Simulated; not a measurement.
# ThAs2 (UAs2 type): how the settings move a calculation

Question: which choices in the input matter for ThAs2 (UAs2 type)?

Method: reference: DFT PBE, scalar-relativistic, plane waves, PAW.

3 further runs of the same task are left out: 1 for a known fault of the program, 1 that didn't finish, 1 set aside as unsound or not needed.

## (1) Starting point

The structure is tetragonal, space group P4/nmm (No. 129). Conventional cell: a = 4.330 Å, b = 4.330 Å, c = 7.635 Å, α = 90.00°, β = 90.00°, γ = 90.00°. Around Th (site symmetry 4mm) lie 9 As at 2.68 to 3.39 Å. As (site symmetry 4mm) has 5 Th at 3.25 to 3.39 Å as nearest neighbours. As (site symmetry -4m2) is surrounded by 4 Th at 2.68 Å.

Coordinates:

```
Th As
1.0
     4.33037    0.00000    0.00000
     0.00000    4.33037    0.00000
     0.00000    0.00000    7.63451
Th As
2 4
Direct
  0.50000 0.00000 0.20580
  0.00000 0.50000 0.79420
  0.50000 0.00000 0.64970
  0.00000 0.50000 0.35030
  0.00000 0.00000 0.00000
  0.50000 0.50000 0.00000
```

## (2) The reference run

input.yaml reads:

```yaml
crystal:
  lattice:
    - [4.3303675622, 0.0, 0.0]
    - [0.0, 4.3303675622, 0.0]
    - [0.0, 0.0, 7.6345117654]
  atoms:
    - { symbol: Th, position: [0.5, 0.0, 0.2058] }
    - { symbol: Th, position: [0.0, 0.5, 0.7942] }
    - { symbol: As, position: [0.5, 0.0, 0.6497] }
    - { symbol: As, position: [0.0, 0.5, 0.3503] }
    - { symbol: As, position: [0.0, 0.0, 0.0] }
    - { symbol: As, position: [0.5, 0.5, 0.0] }
basis:
  ecutwfc: 420
  ecutrho_ratio: 4
kpoints:
  mp_grid: { grid: [6, 6, 4] }
hamiltonian:
  xc: pbe
scf:
  occupations: { method: gaussian, width: 0.05 }
output:
  forces: true
  stress: true
  eigenvalues: true
relax:
  f_tol: 0.015
  max_steps: 40
  cell: { stress_tol: 0.15, fix: [volume] }
```

The run is started by

```
$ dft run input.yaml --threads 8 --pin off --max-ram 12288MiB --backend cpu --events-out ev --progress --plain --runs-dir out
```

The main lines of its log:

```text
[...]
Basis set: ecut = 420 eV, 2817 PW (Γ), exchange–correlation on 60×60×108 points (8 copies of the dense FFT grid, shifted against one another)
[...]
k-points: 30 of 144
[...]
SCF iter   1: F=—  HF=-45893.357579 eV  |F-HF|=—  |Δ(HF+E_count)|=         —  Δρ=7.07e-3  dr2=2.68e-2  ethr=1.77e-3  ⟨swp⟩=6.2  Hψ=5658  notcnv=0  defer=12
preconditioner: auto → Kerker (q_TF=auto, 2.496 Å⁻¹)  [metal: Δε(μ)=0.054 eV  Ē_g=10.356 eV  σ=0.050 eV  W_gap=0.50  n_scr=38 (ndim 8)  ℏωp=19.6 eV  f_vac=0.000  D(μ)=7.33/eV (n_scr^D=66)]
SCF iter   2: F=—  HF=-45893.371911 eV  |F-HF|=—  |Δ(HF+E_count)|=   1.43e-2  Δρ=4.11e-3  dr2=1.04e-2  ethr=3.19e-5  ⟨swp⟩=2.3  Hψ=3059  notcnv=0  defer=52
[...]
relax step   1: F+E_penalty+E_count = -45893.37931600 eV  Δ(F+E_penalty+E_count) = +0.000e0 eV  max|allowed force component| = 6.513e0 eV/Å  Δτ_max = 0.0000 Å  P = +14.113 GPa  Ω = 143.163 Å³  fix = [volume]  reactions: volume +14.113 GPa  (9 SCF iters, dr2 th
Basis set: ecut = 420 eV, 2801 PW (Γ), exchange–correlation on 60×60×108 points (8 copies of the dense FFT grid, shifted against one another)
[...]
relax step   2: F+E_penalty+E_count = -45895.56019801 eV  Δ(F+E_penalty+E_count) = -2.181e0 eV  max|allowed force component| = 4.521e0 eV/Å  Δτ_max = 0.1949 Å  P = +7.242 GPa  Ω = 143.163 Å³  fix = [volume]  reactions: volume +7.242 GPa  (9 SCF iters, dr2 thre
Basis set: ecut = 420 eV, 2787 PW (Γ), exchange–correlation on 60×60×108 points (8 copies of the dense FFT grid, shifted against one another)
[...]
relax step   3: F+E_penalty+E_count = -45897.14171485 eV  Δ(F+E_penalty+E_count) = -1.582e0 eV  max|allowed force component| = 2.566e0 eV/Å  Δτ_max = 0.1949 Å  P = +2.754 GPa  Ω = 143.163 Å³  fix = [volume]  reactions: volume +2.754 GPa  (9 SCF iters, dr2 thre
Basis set: ecut = 420 eV, 2751 PW (Γ), exchange–correlation on 60×60×108 points (8 copies of the dense FFT grid, shifted against one another)
[...]
relax step   4: F+E_penalty+E_count = -45898.01521729 eV  Δ(F+E_penalty+E_count) = -8.735e-1 eV  max|allowed force component| = 2.649e-1 eV/Å  Δτ_max = 0.1948 Å  P = +0.973 GPa  Ω = 143.163 Å³  energy of the carried Pulay correction = -4.146e-18 eV  fix = [vol
Basis set: ecut = 420 eV, 2771 PW (Γ), exchange–correlation on 60×60×108 points (8 copies of the dense FFT grid, shifted against one another)
[...]
relax step   5: F+E_penalty+E_count = -45898.08861609 eV  Δ(F+E_penalty+E_count) = -7.340e-2 eV  max|allowed force component| = 1.805e-1 eV/Å  Δτ_max = 0.0233 Å  P = +1.131 GPa  Ω = 143.163 Å³  energy of the carried Pulay correction = -1.244e-17 eV  fix = [vol
[...]
SCF iter   4: F=-45898.108558 eV  HF=-45898.108558 eV  |F-HF|=8.37e-10  |Δ(HF+E_count)|=  1.46e-11  Δρ=4.11e-7  dr2=2.21e-10  ethr=1.00e-12  ⟨swp⟩=6.4  Hψ=5718  notcnv=0
[...]
relax step  11: F+E_penalty+E_count = -45898.10855804 eV  Δ(F+E_penalty+E_count) = +3.858e-6 eV  max|allowed force component| = 6.844e-3 eV/Å  Δτ_max = 0.0000 Å  P = +1.522 GPa  Ω = 143.163 Å³  fix = [volume]  reactions: volume +1.522 GPa  stress off target by
[...]
SCF converged after 4 iterations
Free energy (F): -45898.108558 eV
[...]
E sigma→0 (E₀):  -45898.106181 eV
[...]
Fermi energy:    12.854545 eV
[...]
  P = ⅓ Tr σ = 1.5219 GPa (15.219 kbar)
[...]
--- Relaxed structure (9 steps of the walk, 9 accepted, 2 SCFs on fresh bases) ---
[...]
```

Wall time 28 s (8 threads of Arm Neoverse V1, shared host); peak memory 0.79 GiB.

## (3) The same system, input altered

input.yaml reads:

```yaml
crystal:
  lattice:
    - [4.114425948013, -2.112374233134e-33, 0.0]
    - [-2.112374233134e-33, 4.114425948013, 0.0]
    - [0.0, 0.0, 8.456921318555]
  atoms:
    - { symbol: Th, position: [0.5, -1.245067694215e-36, 0.2825669515755] }
    - { symbol: Th, position: [-1.514349776917e-35, 0.5, 0.7174330484245] }
    - { symbol: As, position: [0.5, -1.071337318278e-36, 0.6414480743981] }
    - { symbol: As, position: [9.091889674035e-36, 0.5, 0.3585519256019] }
    - { symbol: As, position: [6.746529598886e-36, 1.187157568903e-36, -2.603577077317e-20] }
    - { symbol: As, position: [0.5, 0.5, -2.603577077317e-20] }
basis:
  ecutwfc: 420
  ecutrho_ratio: 4
kpoints:
  mp_grid: { grid: [6, 6, 4] }
hamiltonian:
  xc: pbe
scf:
  occupations: { method: gaussian, width: 0.05 }
  convergence: { dr2_threshold: 0.0001 }
output:
  forces: true
  stress: true
```

The run is started by

```
$ dft run input.yaml --threads 8 --pin off --max-ram 12288MiB --backend cpu --events-out ev --progress --plain --runs-dir out
```

Output, cut to the lines that bear on the results:

```text
Warning: scf.convergence.dr2_threshold = 1e-4 eV is looser than this run's default, which is 1.43162999997e-7 eV or tighter. The error in the forces grows as the threshold's square root, so leave the key out unless less accurate forces are enough
Warning: output.stress: scf.convergence.dr2_threshold = 1e-4 eV is looser than the 6e-10 eV advised for a printed stress (1e-10 eV for each atom of the cell: 6). What an SCF threshold leaves in a stress goes as its square root, and in the free energy as the threshold itself, and one [...]
Warning: RAYON_NUM_THREADS=8 ignored (pool sized by the plan → 8); use --threads N
[...]
Pseudopotentials: kind: paw
Pseudopotential: Th, paw, valence charge 12, recommended cutoff 420 eV (normal), Th.paw
Pseudopotential: As, paw, valence charge 15, recommended cutoff 420 eV (normal), As.paw
Functional definition: PBE
[...]
Crystal: 6 atoms, lattice volume = 143.163 Å³
Basis set: ecut = 420 eV, 2797 PW (Γ), exchange–correlation on 60×60×120 points (8 copies of the dense FFT grid, shifted against one another)
Bands: 48, of which v1, the nominal top of the filled ones, is band 42 counted from 1 (41 counted from 0)
Symmetry: 16 space group operations
Space group: P4/nmm (ITA 129), of the structure as read, at distance tolerance 5.2e-5 Å
k-points: 30 of 144
[...]
SCF iter   1: F=—  HF=-45898.096702 eV  |F-HF|=—  |Δ(HF+E_count)|=         —  Δρ=5.58e-3  dr2=1.76e-2  ethr=1.77e-3  ⟨swp⟩=6.0  Hψ=5144  notcnv=0  defer=1
[...]
SCF iter   6: F=-45898.108558 eV  HF=-45898.108558 eV  |F-HF|=7.11e-7  |Δ(HF+E_count)|=   8.31e-7  Δρ=1.24e-5  dr2=6.02e-7  ethr=1.10e-8  ⟨swp⟩=1.5  Hψ=4247  notcnv=0
[...]
SCF converged after 6 iterations
Free energy (F): -45898.108558 eV
[...]
E sigma→0 (E₀):  -45898.106180 eV
Entropy (-TS):   -0.004755 eV (-0.792 meV/atom)
Fermi energy:    12.854538 eV
[...]
--- Forces (eV/Å), atoms counted from 1 ---
  atom   1  Th     0.00000000     0.00000000     0.00765748
  atom   2  Th     0.00000000     0.00000000    -0.00765748
  atom   3  As     0.00000000     0.00000000    -0.00429773
  atom   4  As     0.00000000     0.00000000     0.00429773
  atom   5  As     0.00000000     0.00000000     0.00000000
  atom   6  As     0.00000000     0.00000000    -0.00000000
[...]
--- Stress (GPa, compression-positive) ---
        1.526109      -0.000000       0.000000
       -0.000000       1.526109       0.000000
        0.000000       0.000000       1.512776
  P = ⅓ Tr σ = 1.5217 GPa (15.217 kbar)
```

It took 1.8 s on 8 threads of Arm Neoverse V1, shared host; peak memory 0.72 GiB.

## (4) Checking the result

The run converged and reported no error, with warnings (force scf threshold loose, stress scf threshold loose). Its log warns: «scf.convergence.dr2_threshold = 1e-4 eV is looser than this run's default, which is 1.43162999997e-7 eV or tighter ...»

The threshold asked is loose, but the program put off the close and ended at dr2 = 6.0e-7, so little accuracy was lost here.

The way back: delete scf.convergence.dr2_threshold (the default then holds).

Same state: the changed convergence setting leaves the energy within 0.5 meV/atom.

## (5) Changing settings: dispersion d3bjatm, pseudopotentials.kind nc, n_extra_bands 16

input.yaml reads:

```yaml
crystal:
  lattice:
    - [4.114425948013, -2.112374233134e-33, 0.0]
    - [-2.112374233134e-33, 4.114425948013, 0.0]
    - [0.0, 0.0, 8.456921318555]
  atoms:
    - { symbol: Th, position: [0.5, -1.245067694215e-36, 0.2825669515755] }
    - { symbol: Th, position: [-1.514349776917e-35, 0.5, 0.7174330484245] }
    - { symbol: As, position: [0.5, -1.071337318278e-36, 0.6414480743981] }
    - { symbol: As, position: [9.091889674035e-36, 0.5, 0.3585519256019] }
    - { symbol: As, position: [6.746529598886e-36, 1.187157568903e-36, -2.603577077317e-20] }
    - { symbol: As, position: [0.5, 0.5, -2.603577077317e-20] }
basis:
  ecutwfc: 420
  ecutrho_ratio: 4
kpoints:
  mp_grid: { grid: [6, 6, 4] }
hamiltonian:
  xc: pbe
  dispersion: d3bjatm
  pseudopotentials: { kind: nc }
scf:
  occupations: { method: gaussian, width: 0.05 }
  n_extra_bands: 16
output:
  forces: true
  stress: true
```

The run is started by

```
$ dft run input.yaml --threads 8 --pin off --max-ram 12288MiB --backend cpu --events-out ev --progress --plain --runs-dir out
```

Output, cut to the lines that bear on the results:

```text
Warning: basis.ecutwfc = 420 eV is below the records' recommended 1142.878222 eV, and the density's cutoff is lower with it unless basis.ecutrho_ratio is high enough to keep the records' density cutoff: compare with a run at a higher cutoff
Warning: basis.ecutrho_ratio = 4 (ecutrho = 1680 eV) is below the records' recommended 4571.512889 eV
Warning: RAYON_NUM_THREADS=8 ignored (pool sized by the plan → 8); use --threads N
scf.n_extra_bands = 16 over 52 filled bands (N_el = 104.0): the run solves 68 bands
[...]
Pseudopotentials: kind: nc
Pseudopotential: Th, nc, valence charge 22, recommended cutoff 950 eV (normal), Th.nc.paw
Pseudopotential: As, nc, valence charge 15, recommended cutoff 1142.878222 eV (normal), As.nc.paw
[... 1 set-up line as earlier in the session ...]
[...]
Crystal: 6 atoms, lattice volume = 143.163 Å³
Basis set: ecut = 420 eV, 2797 PW (Γ), exchange–correlation on 60×60×120 points (8 copies of the dense FFT grid, shifted against one another)
Bands: 68, of which v1, the nominal top of the filled ones, is band 52 counted from 1 (51 counted from 0)
[... 2 set-up lines as earlier in the session ...]
k-points: 30 of 144
[...]
SCF iter   1: F=—  HF=-20370.650676 eV  |F-HF|=—  |Δ(HF+E_count)|=         —  Δρ=7.99e-1  dr2=2.64e2  ethr=3.10e-3  ⟨swp⟩=5.3  Hψ=8122  notcnv=0  defer=31
[...]
SCF iter  10: F=-20230.018514 eV  HF=-20230.018514 eV  |F-HF|=1.37e-8  |Δ(HF+E_count)|=   2.65e-8  Δρ=1.97e-6  dr2=1.63e-8  ethr=9.62e-11  ⟨swp⟩=5.0  Hψ=6430  notcnv=0
[...]
SCF converged after 10 iterations
Free energy (F): -20230.018514 eV
[...]
E sigma→0 (E₀):  -20230.016297 eV
Entropy (-TS):   -0.004434 eV (-0.739 meV/atom)
Fermi energy:    14.676542 eV
[...]
--- Forces (eV/Å), atoms counted from 1 ---
  atom   1  Th     0.00000000     0.00000000    -0.38810653
  atom   2  Th     0.00000000     0.00000000     0.38810653
  atom   3  As     0.00000000     0.00000000     0.60336155
  atom   4  As     0.00000000     0.00000000    -0.60336155
  atom   5  As     0.00000000     0.00000000     0.00000000
  atom   6  As     0.00000000     0.00000000    -0.00000000
[...]
--- Stress (GPa, compression-positive) ---
       -9.548073       0.000000       0.000000
        0.000000      -9.548073       0.000000
        0.000000       0.000000     -13.606427
  P = ⅓ Tr σ = -10.9009 GPa (-109.009 kbar)
```

It took 2.6 s on 8 threads of Arm Neoverse V1, shared host; peak memory 0.67 GiB.

Total energies don't compare across a change of potentials; the pressure goes from 1.5 to -10.9 GPa and the largest force goes from 0.01 to 0.60 eV/Å. The dispersion term changed too. The cutoff is far under what these potentials recommend, so these values carry a basis error that can be large.

## (6) Changed: xc pbesol

input.yaml reads:

```yaml
crystal:
  lattice:
    - [4.114425948013, -2.112374233134e-33, 0.0]
    - [-2.112374233134e-33, 4.114425948013, 0.0]
    - [0.0, 0.0, 8.456921318555]
  atoms:
    - { symbol: Th, position: [0.5, -1.245067694215e-36, 0.2825669515755] }
    - { symbol: Th, position: [-1.514349776917e-35, 0.5, 0.7174330484245] }
    - { symbol: As, position: [0.5, -1.071337318278e-36, 0.6414480743981] }
    - { symbol: As, position: [9.091889674035e-36, 0.5, 0.3585519256019] }
    - { symbol: As, position: [6.746529598886e-36, 1.187157568903e-36, -2.603577077317e-20] }
    - { symbol: As, position: [0.5, 0.5, -2.603577077317e-20] }
basis:
  ecutwfc: 420
  ecutrho_ratio: 4
kpoints:
  mp_grid: { grid: [6, 6, 4] }
hamiltonian:
  xc: pbesol
scf:
  occupations: { method: gaussian, width: 0.05 }
output:
  forces: true
  stress: true
```

The run is started by

```
$ dft run input.yaml --threads 8 --pin off --max-ram 12288MiB --backend cpu --events-out ev --progress --plain --runs-dir out
```

Output, cut to the lines that bear on the results:

```text
Warning: RAYON_NUM_THREADS=8 ignored (pool sized by the plan → 8); use --threads N
[...]
[... 3 set-up lines as earlier in the session ...]
Functional definition: PBEsol
[...]
Crystal: 6 atoms, lattice volume = 143.163 Å³
Basis set: ecut = 420 eV, 2797 PW (Γ), exchange–correlation on 60×60×120 points (8 copies of the dense FFT grid, shifted against one another)
Bands: 48, of which v1, the nominal top of the filled ones, is band 42 counted from 1 (41 counted from 0)
[... 2 set-up lines as earlier in the session ...]
k-points: 30 of 144
[...]
SCF iter   1: F=—  HF=-45370.622578 eV  |F-HF|=—  |Δ(HF+E_count)|=         —  Δρ=5.87e-3  dr2=2.91e-2  ethr=1.77e-3  ⟨swp⟩=6.0  Hψ=5144  notcnv=0  defer=1
[...]
SCF iter   8: F=-45370.623381 eV  HF=-45370.623381 eV  |F-HF|=3.22e-9  |Δ(HF+E_count)|=   6.47e-8  Δρ=2.73e-6  dr2=1.15e-8  ethr=1.19e-10  ⟨swp⟩=4.3  Hψ=5151  notcnv=0
[...]
SCF converged after 8 iterations
Free energy (F): -45370.623381 eV
[...]
E sigma→0 (E₀):  -45370.620864 eV
Entropy (-TS):   -0.005033 eV (-0.839 meV/atom)
Fermi energy:    12.711184 eV
[...]
--- Forces (eV/Å), atoms counted from 1 ---
  atom   1  Th     0.00000000     0.00000000    -0.01120561
  atom   2  Th     0.00000000     0.00000000     0.01120561
  atom   3  As     0.00000000     0.00000000     0.02482846
  atom   4  As     0.00000000     0.00000000    -0.02482846
  atom   5  As     0.00000000     0.00000000     0.00000000
  atom   6  As     0.00000000     0.00000000    -0.00000000
[...]
--- Stress (GPa, compression-positive) ---
       -2.265703       0.000000       0.000000
        0.000000      -2.265703       0.000000
        0.000000       0.000000      -2.187925
  P = ⅓ Tr σ = -2.2398 GPa (-22.398 kbar)
```

Wall time 2.2 s (8 threads of Arm Neoverse V1, shared host); peak memory 0.73 GiB.

After a change of functional the difference of the totals has no physical meaning; the pressure goes from 1.5 to -2.2 GPa. At this fixed cell a lower pressure means that this functional prefers a smaller volume than the reference.

## (7) Comparison

```csv
run,ending,energy change,pressure (GPa),gap (eV),force (eV/Å),cycles,time
reference,converged,0,1.5,0.00,0.01,-,28 s
1: dr2_threshold 0.0001,converged,0.0 meV/atom,1.5,0.00,0.01,6,1.8 s
"2: dispersion d3bjatm, pseudopotentials.kind nc, n_extra_bands 16",converged,not comparable,-10.9,0.00,0.60,10,2.6 s
3: xc pbesol,converged,not comparable,-2.2,0.00,0.02,8,2.2 s
```

What this shows: «dr2_threshold 0.0001» leaves the energy as it was. Run 2 ran under the cutoff that the potentials recommend, as the log warns, so basis error is mixed into its values, and swamps them where the cutoff is far short.
